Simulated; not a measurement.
Relaxed sheet of SiSeS (a trial structure of the 1T type):

```xyz
3
Lattice="3.3749 0.0000 0.0000 -1.6875 2.9228 0.0000 0.0000 0.0000 32.0000" Properties=species:S:1:pos:R:3 pbc="T T F"
Si    0.0000    0.0000   16.0512
S     0.0000    1.9485   17.3546
Se    1.6875    0.9743   14.5942
```

Computed with an electronic-structure code, DFT PBE+D3(BJ), scalar-relativistic, plane waves, PAW. Plane waves to 420 eV, a k mesh through Γ of 9×9×1 on the computed 3-atom cell and Gaussian smearing (0.02 eV); no spin polarisation. The sheet is isolated along c (Coulomb cut-off).

Atoms relax at each strain; stress is positive in compression. Unstrained: gap 0.73 eV, thickness 2.760 Å.

Under strain along x (y held):

```json
{"strain (%)": "-2", "ΔE (meV/cell)": "?", "σxx (N/m)": "?", "σyy (N/m)": "?", "gap": "?", "thickness (Å)": "?"}
{"strain (%)": "+2", "ΔE (meV/cell)": "12.5", "σxx (N/m)": "-1.97", "σyy (N/m)": "-0.48", "gap": "0.65 eV", "thickness (Å)": "2.746"}
{"strain (%)": "+5", "ΔE (meV/cell)": "71.2", "σxx (N/m)": "-4.27", "σyy (N/m)": "-1.17", "gap": "0.58 eV", "thickness (Å)": "2.724"}
```

(1) Fill in the missing row.

An odd mesh misses points on the zone edge, so a gap read on it can be too wide. Gaps are read on the k points sampled, so a band crossing between them can be missed.

Answers

(1) ΔE (meV/cell): 14.2, σxx (N/m): 2.37, σyy (N/m): 0.49, gap: 0.42 eV, thickness (Å): 2.775.

Wall-clock times with 3 atoms in the input, where recorded: PBE+D3(BJ) cell relaxation, 21 s; PBE+D3(BJ) relaxation (3 runs), 58 to 83 s each. They ran on one thread (processor not recorded). Each time covers all that its run computed. The program was a development build.
